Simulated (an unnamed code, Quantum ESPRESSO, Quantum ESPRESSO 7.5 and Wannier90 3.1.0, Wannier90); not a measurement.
**straight chain of alternating Ga and As, spacing 2.38 Å: Wannier functions and conductance**

Aim: a Wannier model and the conductance steps that follow from it, for this wire: straight chain of alternating Ga and As, spacing 2.38 Å.

Calculated with Quantum ESPRESSO 7.5 and Wannier90 3.1.0; plane-wave DFT, PBE, GBRV ultrasoft pseudopotentials (cross-check by the unnamed code with PAW datasets).

**1. Starting point**

The cell holds 2 atoms: 1 Ga and 1 As. Its edges and angles: a = 8.000 Å, b = 8.000 Å, c = 4.763 Å, α = 90.0°, β = 90.0°, γ = 90.0°. Vacuum lies along a and b. The structure's axis is c.

**2. SCF with pw.x**

scf.in reads:

```
&control
  prefix = 'scf'
  outdir = './out'
  pseudo_dir = './pseudo'
  calculation = 'scf'
  tprnfor = .true.
/
&system
  ibrav = 0
  nat = 2
  ntyp = 2
  ecutwfc = 34
  ecutrho = 170
  occupations = 'smearing'
  smearing = 'mv'
  degauss = 0.005
/
&electrons
  conv_thr = 1e-07
  mixing_beta = 0.4
  electron_maxstep = 120
  mixing_mode = 'local-TF'
/
ATOMIC_SPECIES
  Ga  69.7230  ga_pbe_v1.4.uspp.F.UPF
  As  74.9216  as_pbe_v1.uspp.F.UPF
CELL_PARAMETERS angstrom
  8.00000000000000 0.00000000000000 0.00000000000000
  0.00000000000000 8.00000000000000 0.00000000000000
  0.00000000000000 0.00000000000000 4.76340000000000
ATOMIC_POSITIONS crystal
  Ga  0.000000000000 0.000000000000 0.000000000000
  As  0.000000000000 0.000000000000 0.500000000000
K_POINTS automatic
  1 1 16 0 0 0
```

Run with:

```console
> OMP_NUM_THREADS=1 mpirun -n 2 pw.x -nk 1 -in scf.in > scf.out
```

Output:

```text
Program PWSCF v.7.5 starts
[citation notice left out]

     Parallel version (MPI & OpenMP), running on       2 processor cores
     Number of MPI processes:                 2
     Threads/MPI process:                     1

     MPI processes distributed on     1 nodes
[...]
Current dimensions of program PWSCF are:
     Max number of different atomic species (ntypx) = 10
     Max number of k-points (npk) =  40000
     Max angular momentum in pseudopotentials (lmaxx) =  4
     Message from routine setup:
     using ibrav=0 with symmetry is DISCOURAGED, use correct ibrav instead

     R & G space division:  proc/nbgrp/npool/nimage =       2
     Subspace diagonalization in iterative solution of the eigenvalue problem:
     a serial algorithm will be used

     Parallelization info
     --------------------
     sticks:   dense  smooth     PW     G-vecs:    dense   smooth      PW
     Min        1546    1234    348                38540    27566    4100
     Max        1547    1235    349                38541    27567    4101
     Sum        3093    2469    697                77081    55133    8201

     Using Slab Decomposition

     bravais-lattice index     =            0
     lattice parameter (alat)  =      15.1178  a.u.
     unit-cell volume          =    2057.2811 (a.u.)^3
     number of atoms/cell      =            2
     number of atomic types    =            2
     number of electrons       =        24.00
     number of Kohn-Sham states=           16
     kinetic-energy cutoff     =      34.0000  Ry
     charge density cutoff     =     170.0000  Ry
     scf convergence threshold =      1.0E-07
     mixing beta               =       0.4000
     number of iterations used =            8  local-TF  mixing
     Exchange-correlation= SLA  PW   PBE  PBE
                           (   1   4   3   4   0   0   0)

     celldm(1)=  15.117809  celldm(2)=   0.000000  celldm(3)=   0.000000
     celldm(4)=   0.000000  celldm(5)=   0.000000  celldm(6)=   0.000000

     crystal axes: (cart. coord. in units of alat)
               a(1) = (   1.000000   0.000000   0.000000 )
               a(2) = (   0.000000   1.000000   0.000000 )
               a(3) = (   0.000000   0.000000   0.595425 )

     reciprocal axes: (cart. coord. in units 2 pi/alat)
               b(1) = (  1.000000  0.000000  0.000000 )
               b(2) = (  0.000000  1.000000  0.000000 )
               b(3) = (  0.000000  0.000000  1.679473 )

     PseudoPot. # 1 for Ga read from file:
     ./pseudo/ga_pbe_v1.4.uspp.F.UPF
     Pseudo is Ultrasoft + core correction, Zval = 19.0
     Generated by new atomic code, or converted to UPF format
     Using radial grid of  871 points,  6 beta functions with:
                l(1) =   0
                l(2) =   0
                l(3) =   1
                l(4) =   1
                l(5) =   2
                l(6) =   2
     Q(r) pseudized with  8 coefficients,  rinner =    1.250   1.250   1.250
                                                       1.250   1.250

     PseudoPot. # 2 for As read from file:
     ./pseudo/as_pbe_v1.uspp.F.UPF
     Pseudo is Ultrasoft + core correction, Zval =  5.0
     Generated by new atomic code, or converted to UPF format
     Using radial grid of  875 points,  6 beta functions with:
                l(1) =   0
                l(2) =   0
                l(3) =   1
                l(4) =   1
                l(5) =   2
                l(6) =   2
     Q(r) pseudized with  8 coefficients,  rinner =    1.300   1.300   1.300
                                                       1.300   1.300

     atomic species   valence    mass     pseudopotential
     Ga               19.00    69.72300     Ga( 1.00)
     As                5.00    74.92160     As( 1.00)

     16 Sym. Ops., with inversion, found

   Cartesian axes

     site n.     atom                  positions (alat units)
         1        Ga     tau(   1) = (   0.0000000   0.0000000   0.0000000  )
         2        As     tau(   2) = (   0.0000000   0.0000000   0.2977125  )

     number of k points=     9  Marzari-Vanderbilt smearing, width (Ry)=  0.0050
                       cart. coord. in units 2pi/alat
        k(    1) = (   0.0000000   0.0000000   0.0000000), wk =   0.1250000
        k(    2) = (   0.0000000   0.0000000   0.1049670), wk =   0.2500000
        k(    3) = (   0.0000000   0.0000000   0.2099341), wk =   0.2500000
        k(    4) = (   0.0000000   0.0000000   0.3149011), wk =   0.2500000
        k(    5) = (   0.0000000   0.0000000   0.4198682), wk =   0.2500000
        k(    6) = (   0.0000000   0.0000000   0.5248352), wk =   0.2500000
        k(    7) = (   0.0000000   0.0000000   0.6298022), wk =   0.2500000
        k(    8) = (   0.0000000   0.0000000   0.7347693), wk =   0.2500000
        k(    9) = (   0.0000000   0.0000000  -0.8397363), wk =   0.1250000

     Dense  grid:    77081 G-vectors     FFT dimensions: (  64,  64,  40)

     Smooth grid:    55133 G-vectors     FFT dimensions: (  60,  60,  36)

     Estimated max dynamical RAM per process >     145.40 MB

     Estimated total dynamical RAM >     290.80 MB

     Initial potential from superposition of free atoms

     starting charge      22.9998, renormalised to      24.0000

     negative rho (up, down):  2.450E-04 0.000E+00
     Starting wfcs are   16 randomized atomic wfcs

     total cpu time spent up to now is        0.9 secs

     per-process dynamical memory:    35.7 Mb

     Self-consistent Calculation

     iteration #  1     ecut=    34.00 Ry     beta= 0.40
     Davidson diagonalization with overlap
     ethr =  1.00E-02,  avg # of iterations =  6.1

     negative rho (up, down):  2.519E-02 0.000E+00

     total cpu time spent up to now is        2.6 secs

     total energy              =    -455.15075258 Ry
     estimated scf accuracy    <       7.40023812 Ry

     iteration #  2     ecut=    34.00 Ry     beta= 0.40
[...]
negative rho (up, down):  5.970E-02 0.000E+00

[...]
total energy              =    -455.42614150 Ry
     estimated scf accuracy    <       1.11829569 Ry

     iteration #  3     ecut=    34.00 Ry     beta= 0.40
[...]
negative rho (up, down):  9.254E-02 0.000E+00

[...]
total energy              =    -455.43966812 Ry
     estimated scf accuracy    <       0.22598575 Ry

     iteration #  4     ecut=    34.00 Ry     beta= 0.40
[...]
negative rho (up, down):  8.756E-02 0.000E+00

[...]
total energy              =    -455.45688671 Ry
     estimated scf accuracy    <       0.04158067 Ry

     iteration #  5     ecut=    34.00 Ry     beta= 0.40
[...]
negative rho (up, down):  7.446E-02 0.000E+00

[...]
total energy              =    -455.45464335 Ry
     estimated scf accuracy    <       0.01304384 Ry

     iteration #  6     ecut=    34.00 Ry     beta= 0.40
[...]
negative rho (up, down):  2.152E-02 0.000E+00

[...]
total energy              =    -455.45005863 Ry
     estimated scf accuracy    <       0.00434144 Ry

     iteration #  7     ecut=    34.00 Ry     beta= 0.40
[...]
negative rho (up, down):  6.025E-03 0.000E+00

[...]
total energy              =    -455.45050786 Ry
     estimated scf accuracy    <       0.00346928 Ry

     iteration #  8     ecut=    34.00 Ry     beta= 0.40
[...]
negative rho (up, down):  8.724E-04 0.000E+00

[...]
total energy              =    -455.45112616 Ry
     estimated scf accuracy    <       0.00014417 Ry

     iteration #  9     ecut=    34.00 Ry     beta= 0.40
[...]
negative rho (up, down):  2.228E-04 0.000E+00

[...]
total energy              =    -455.45105009 Ry
     estimated scf accuracy    <       0.00030818 Ry

     iteration # 10     ecut=    34.00 Ry     beta= 0.40
[...]
negative rho (up, down):  1.437E-04 0.000E+00

[...]
total energy              =    -455.45111953 Ry
     estimated scf accuracy    <       0.00001623 Ry

     iteration # 11     ecut=    34.00 Ry     beta= 0.40
[...]
negative rho (up, down):  1.096E-04 0.000E+00

[...]
total energy              =    -455.45112314 Ry
     estimated scf accuracy    <       0.00000291 Ry

     iteration # 12     ecut=    34.00 Ry     beta= 0.40
[...]
negative rho (up, down):  1.148E-04 0.000E+00

[...]
total energy              =    -455.45112258 Ry
     estimated scf accuracy    <       0.00000226 Ry

     iteration # 13     ecut=    34.00 Ry     beta= 0.40
[...]
negative rho (up, down):  1.095E-04 0.000E+00

[...]
End of self-consistent calculation

          k = 0.0000 0.0000 0.0000 (  6925 PWs)   bands (ev):

   -97.8177 -97.8177 -97.7836 -18.3366 -18.1299 -18.1299 -18.1233 -18.1233
   -13.4570  -6.2852  -5.5582  -4.2265  -4.2265   0.5598   1.3061   1.3062

          k = 0.0000 0.0000 0.1050 (  6913 PWs)   bands (ev):

   -97.8176 -97.8176 -97.7836 -18.3339 -18.1301 -18.1301 -18.1233 -18.1233
   -13.4472  -6.7656  -5.0140  -4.2030  -4.2030   0.5856   1.1687   1.1687

          k = 0.0000 0.0000 0.2099 (  6901 PWs)   bands (ev):

   -97.8176 -97.8176 -97.7836 -18.3260 -18.1307 -18.1307 -18.1233 -18.1232
   -13.4183  -7.4231  -4.1642  -4.1331  -4.1331   0.6633   0.8172   0.8172

          k = 0.0000 0.0000 0.3149 (  6869 PWs)   bands (ev):

   -97.8176 -97.8176 -97.7835 -18.3142 -18.1316 -18.1316 -18.1233 -18.1232
   -13.3725  -8.0296  -4.0194  -4.0194  -3.2359   0.3597   0.3597   0.7930

          k = 0.0000 0.0000 0.4199 (  6873 PWs)   bands (ev):

   -97.8176 -97.8176 -97.7836 -18.3002 -18.1326 -18.1326 -18.1233 -18.1232
   -13.3137  -8.5587  -3.8671  -3.8671  -2.2536  -0.1244  -0.1244   0.9757

          k = 0.0000 0.0000 0.5248 (  6849 PWs)   bands (ev):

   -97.8176 -97.8176 -97.7836 -18.2862 -18.1337 -18.1337 -18.1233 -18.1232
   -13.2487  -8.9958  -3.6866  -3.6866  -1.2317  -0.5856  -0.5856   1.2132

[...]
the Fermi energy is    -3.3642 ev

!    total energy              =    -455.45112308 Ry
     estimated scf accuracy    <       0.00000004 Ry
     smearing contrib. (-TS)   =      -0.00010970 Ry
     internal energy E=F+TS    =    -455.45101338 Ry

     The total energy is F=E-TS. E is the sum of the following terms:
     one-electron contribution =    -633.23160613 Ry
     hartree contribution      =     315.24850542 Ry
     xc contribution           =     -79.79157306 Ry
     ewald contribution        =     -57.67633961 Ry

     convergence has been achieved in  13 iterations

     negative rho (up, down):  1.095E-04 0.000E+00

     Forces acting on atoms (cartesian axes, Ry/au):

     atom    1 type  1   force =     0.00000000    0.00000000    0.00000000
     atom    2 type  2   force =     0.00000000    0.00000000    0.00000000

     Total force =     0.000000     Total SCF correction =     0.000000

[...]
=------------------------------------------------------------------------------=
   JOB DONE.
=------------------------------------------------------------------------------=
```

The job ended after 21 s (2 MPI ranks of Arm Neoverse V1, shared host; peak memory 0.38 GiB).

This step gave:

| Property | Result |
| --- | --- |
| free energy | -6196.7282 eV |
| Fermi energy | -3.364 eV |

The program's own clock; routines nest. Time by routine:

| routine | wall time (s) | calls |
| --- | --- | --- |
| PWSCF | 20.42 | 1 |
| electrons | 19.17 | 1 |
| c_bands | 8.61 | 13 |
| cegterg | 8.27 | 117 |
| h_psi | 6.96 | 501 |
| fftw | 6.9 | 11904 |
| vloc_psi | 6.33 | 501 |
| sum_band | 4.93 | 13 |
| newd | 3.4 | 14 |
| mix_rho | 2.11 | 13 |
| ffts | 1.23 | 1503 |
| init_run | 0.73 | 1 |
| calbec | 0.44 | 654 |
| v_of_rho | 0.36 | 14 |

The run needed 13 iterations to bring the estimated error under 1e-07 Ry.

**3. Full uniform mesh without symmetry**

Wannier90 needs the states on a whole uniform mesh, listed point by point, without symmetry.

nscf.in is the input of step 2 with these lines changed:

```diff
@@ -1,7 +1,6 @@
 &control
-  prefix = 'scf'
+  prefix = 'nscf'
   outdir = './out'
   pseudo_dir = './pseudo'
-  calculation = 'scf'
-  tprnfor = .true.
+  calculation = 'nscf'
 /
@@ -16,5 +15,8 @@
   degauss = 0.005
+  nosym = .true.
+  noinv = .true.
+  nbnd = 26
 /
 &electrons
-  conv_thr = 1e-07
+  conv_thr = 1e-09
   mixing_beta = 0.4
@@ -22,2 +24,3 @@
   mixing_mode = 'local-TF'
+  diago_full_acc = .true.
 /
@@ -33,3 +36,11 @@
   As  0.000000000000 0.000000000000 0.500000000000
-K_POINTS automatic
-  1 1 16 0 0 0
+K_POINTS crystal
+8
+  0.0000000000 0.0000000000 0.0000000000 0.125
+  0.0000000000 0.0000000000 0.1250000000 0.125
+  0.0000000000 0.0000000000 0.2500000000 0.125
+  0.0000000000 0.0000000000 0.3750000000 0.125
+  0.0000000000 0.0000000000 0.5000000000 0.125
+  0.0000000000 0.0000000000 0.6250000000 0.125
+  0.0000000000 0.0000000000 0.7500000000 0.125
+  0.0000000000 0.0000000000 0.8750000000 0.125
```

Run with:

```console
> cp -r out/scf.save out/nscf.save
> cp out/scf.xml out/nscf.xml
> OMP_NUM_THREADS=1 mpirun -n 2 pw.x -nk 1 -in nscf.in > nscf.out
```

Output:

```text
[banner, memory and clock lines left out]
Program PWSCF v.7.5 starts
[citation notice left out]

[...]
bravais-lattice index     =            0
     lattice parameter (alat)  =      15.1178  a.u.
     unit-cell volume          =    2057.2811 (a.u.)^3
     number of atoms/cell      =            2
     number of atomic types    =            2
     number of electrons       =        24.00
     number of Kohn-Sham states=           26
     kinetic-energy cutoff     =      34.0000  Ry
     charge density cutoff     =     170.0000  Ry
     Exchange-correlation= SLA  PW   PBE  PBE
                           (   1   4   3   4   0   0   0)

[...]
PseudoPot. # 1 for Ga read from file:
     ./pseudo/ga_pbe_v1.4.uspp.F.UPF
     Pseudo is Ultrasoft + core correction, Zval = 19.0
     Generated by new atomic code, or converted to UPF format
     Using radial grid of  871 points,  6 beta functions with:
                l(1) =   0
                l(2) =   0
                l(3) =   1
                l(4) =   1
                l(5) =   2
                l(6) =   2
     Q(r) pseudized with  8 coefficients,  rinner =    1.250   1.250   1.250
                                                       1.250   1.250

     PseudoPot. # 2 for As read from file:
     ./pseudo/as_pbe_v1.uspp.F.UPF
     Pseudo is Ultrasoft + core correction, Zval =  5.0
     Generated by new atomic code, or converted to UPF format
     Using radial grid of  875 points,  6 beta functions with:
                l(1) =   0
                l(2) =   0
                l(3) =   1
                l(4) =   1
                l(5) =   2
                l(6) =   2
     Q(r) pseudized with  8 coefficients,  rinner =    1.300   1.300   1.300
                                                       1.300   1.300

     atomic species   valence    mass     pseudopotential
     Ga               19.00    69.72300     Ga( 1.00)
     As                5.00    74.92160     As( 1.00)

     No symmetry found

[...]
number of k points=     8  Marzari-Vanderbilt smearing, width (Ry)=  0.0050
[...]
Dense  grid:    77081 G-vectors     FFT dimensions: (  64,  64,  40)

     Smooth grid:    55133 G-vectors     FFT dimensions: (  60,  60,  36)

     The potential is recalculated from file :
     ./out/nscf.save/charge-density

     negative rho (up, down):  1.095E-04 0.000E+00
     Starting wfcs are   16 randomized atomic wfcs +   10 random wfcs

     Band Structure Calculation
     Davidson diagonalization with overlap
     c_bands:  1 eigenvalues not converged
     c_bands:  1 eigenvalues not converged
     c_bands:  1 eigenvalues not converged

     ethr =  4.17E-12,  avg # of iterations = 94.6

     End of band structure calculation

          k = 0.0000 0.0000 0.0000 (  6925 PWs)   bands (ev):

   -97.8131 -97.8131 -97.7795 -18.3332 -18.1261 -18.1261 -18.1192 -18.1191
   -13.4574  -6.2855  -5.5578  -4.2269  -4.2269   0.5595   1.3061   1.3061
     2.0320   3.1864   3.5438   3.5438   3.9236   4.9789   4.9789   6.1031
     6.1031   6.7051

          k = 0.0000 0.0000 0.2099 (  6901 PWs)   bands (ev):

   -97.8130 -97.8130 -97.7795 -18.3225 -18.1269 -18.1269 -18.1192 -18.1191
   -13.4188  -7.4230  -4.1641  -4.1335  -4.1335   0.6630   0.8172   0.8172
     2.1349   3.2882   3.5936   3.5936   4.0195   5.5447   5.5936   5.5936
     6.2962   6.2962

[...]
the Fermi energy is    -3.4662 ev
     (compare with:    -3.3642 eV, computed in scf)

[...]
```

The job ended after 19 s (2 MPI ranks; peak memory 0.15 GiB; 39 s of CPU time).

This step gave:

```
Fermi energy : -3.466 eV
```

The program's own clock; routines nest. Time by routine:

| routine | wall time (s) | calls |
| --- | --- | --- |
| PWSCF | 18.81 | 1 |
| electrons | 18.18 | 1 |
| c_bands | 18.18 | 1 |
| cegterg | 17.81 | 40 |
| h_psi | 12.82 | 805 |
| vloc_psi | 11.71 | 805 |
| fftw | 10.85 | 18224 |
| h_psi:calbec | 0.55 | 805 |
| calbec | 0.54 | 805 |
| cdiaghg | 0.52 | 765 |
| add_vuspsi | 0.52 | 805 |
| s_psi | 0.51 | 805 |
| init_run | 0.45 | 1 |
| newd | 0.25 | 1 |

[end of part 1 of 4]

[Logs are printed without paths, hosts, clocks, repeated set-up lines and the standing remarks that a program may print on its own settings, such as how far it seeks lower states.]

[Hosts, paths, dates, database ids (printed as entryN), source tags and the programs' standing remarks are cut or masked in the printed files.]

[Maps of the electrostatic potential energy from the unnamed code leave out the sawtooth potential of an applied field or a dipole correction, so their vacuum need not be flat; planar profiles and work functions include it.]
